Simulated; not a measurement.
Level of theory: DFT PBE, scalar-relativistic, plane waves, PAW. Settings: cutoff 420 eV, Γ-centred meshes spaced at most about 0.3 Å⁻¹, and about 0.25 Å⁻¹ or finer for metals (2π included), Gaussian smearing. No spin polarisation.

Temperature and zero-point effects are left out.

Task: Order these relaxed structures of SiHg by energy, lowest first, with the energy over the lowest of them.
A.

```cif
data_structure
_symmetry_space_group_name_H-M 'Cmcm'
_symmetry_Int_Tables_number 63
_cell_length_a 4.8780
_cell_length_b 10.0886
_cell_length_c 3.8313
_cell_angle_alpha 90.000
_cell_angle_beta 90.000
_cell_angle_gamma 90.000
_cell_volume 188.55
loop_
_atom_site_label
_atom_site_type_symbol
_atom_site_symmetry_multiplicity
_atom_site_Wyckoff_symbol
_atom_site_fract_x
_atom_site_fract_y
_atom_site_fract_z
_atom_site_occupancy
Si1 Si 4 c 0.50000 0.43015 0.75000 1
Hg1 Hg 4 c 0.00000 0.34267 0.75000 1
```

B.

```cif
data_structure
_symmetry_space_group_name_H-M 'Fm-3m'
_symmetry_Int_Tables_number 225
_cell_length_a 5.5351
_cell_length_b 5.5351
_cell_length_c 5.5351
_cell_angle_alpha 90.000
_cell_angle_beta 90.000
_cell_angle_gamma 90.000
_cell_volume 169.58
loop_
_atom_site_label
_atom_site_type_symbol
_atom_site_symmetry_multiplicity
_atom_site_Wyckoff_symbol
_atom_site_fract_x
_atom_site_fract_y
_atom_site_fract_z
_atom_site_occupancy
Si1 Si 4 a 0.00000 0.00000 0.00000 1
Hg1 Hg 4 b 0.50000 0.00000 0.00000 1
```

C.

```cif
data_structure
_symmetry_space_group_name_H-M 'P4/mmm'
_symmetry_Int_Tables_number 123
_cell_length_a 3.8953
_cell_length_b 3.8953
_cell_length_c 2.8279
_cell_angle_alpha 90.000
_cell_angle_beta 90.000
_cell_angle_gamma 90.000
_cell_volume 42.91
loop_
_atom_site_label
_atom_site_type_symbol
_atom_site_symmetry_multiplicity
_atom_site_Wyckoff_symbol
_atom_site_fract_x
_atom_site_fract_y
_atom_site_fract_z
_atom_site_occupancy
Si1 Si 1 a 0.00000 0.00000 0.00000 1
Hg1 Hg 1 c 0.50000 0.50000 0.00000 1
```

Result: A (0 meV/atom), C (251 meV/atom), B (303 meV/atom). Forms: A Cmcm; C P4/mmm; B rock salt type, Fm-3m. Counting Si atoms around Hg (those within 1.25 times the shortest such distance or 1.15 times the sum of covalent radii): A has Hg 2; C has Hg 4; B has Hg 6. A holds Si–Si chains (shortest 2.38 Å) (bonds between like non-metal atoms; other contacts aren't counted). All come from invented guesses. Even the lowest of the cells shown lies +0.23 eV/atom against the elements.

Weakly bound directions are ill-defined at this level, which has no dispersion term (Cmcm), and this can change margins and order among such cells. These runs have no spin–orbit coupling, which can matter for Hg. Cells relaxed within their symmetry can be saddle points. Some types were kept out of the candidates beforehand, so the set may lack a known form.
